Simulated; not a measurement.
# Al3Co2Ru: rattling a relaxed structure

The cell was found from a structure generator's guess, not taken from experiment.

Theory: DFT PBE, scalar-relativistic, plane waves, PAW. Cutoff 420 eV; k points 12×12×6 on the computed 6-atom cell (Γ-centred); Gaussian smearing, width 0.10 eV; no spin polarisation.

The cell below (6 atoms, space group P4/mmm (No. 123)) is relaxed within its symmetry.

```cif
data_structure
_symmetry_space_group_name_H-M 'P 1'
_symmetry_Int_Tables_number 1
_cell_length_a 2.9139
_cell_length_b 2.9139
_cell_length_c 8.7060
_cell_angle_alpha 90.000
_cell_angle_beta 90.000
_cell_angle_gamma 90.000
_cell_volume 73.92
loop_
_atom_site_label
_atom_site_type_symbol
_atom_site_fract_x
_atom_site_fract_y
_atom_site_fract_z
_atom_site_occupancy
Al1 Al 0.00000 0.00000 0.82596 1
Al2 Al 0.00000 0.00000 0.17404 1
Al3 Al 0.00000 0.00000 0.50000 1
Co1 Co 0.50000 0.50000 0.33967 1
Co2 Co 0.50000 0.50000 0.66033 1
Ru1 Ru 0.50000 0.50000 0.00000 1
```

For the test a repeat of it with 12 atoms (edges 2.91, 5.83, 8.71 Å) was strained at random (σ = 1.5 % a component), the atoms were moved at random (σ = 0.05 Å), and all was relaxed again on a coarse 8×4×4 mesh (in the run’s order of axes) with 0.20 eV smearing, with no symmetry imposed.

Trial moments died out on the coarse mesh, so the last step has no spin; another magnetic start might hold.

Problem. Does it come back?

Solution. It returns, within 1 meV/atom of the unmoved cell on that mesh and with the same symmetry when read at 0.1 Å. So it is stable against the distortions that fit this cell and that this random move excites. Modes that don't fit the cell aren't tested. Another cell of Al3Co2Ru relaxed alike, in P-3m1, lies 21 meV/atom lower, so this cell isn't the stable form at this level.

Wall times with 6 to 12 atoms in the input, where recorded: PBE single point (2 runs), 26 to 41 s each; PBE cell relaxation (3 runs), 83 s to 7.7 min each. They ran on one thread of Intel Xeon at 2.7 GHz. Launch command: `dft run input.yaml --threads 1 --pin off --max-ram 2560MiB --backend cpu --events-out ev --progress --plain --runs-dir out`. Each time covers all that its run computed. The hosts were shared with other jobs. The program was a development build.
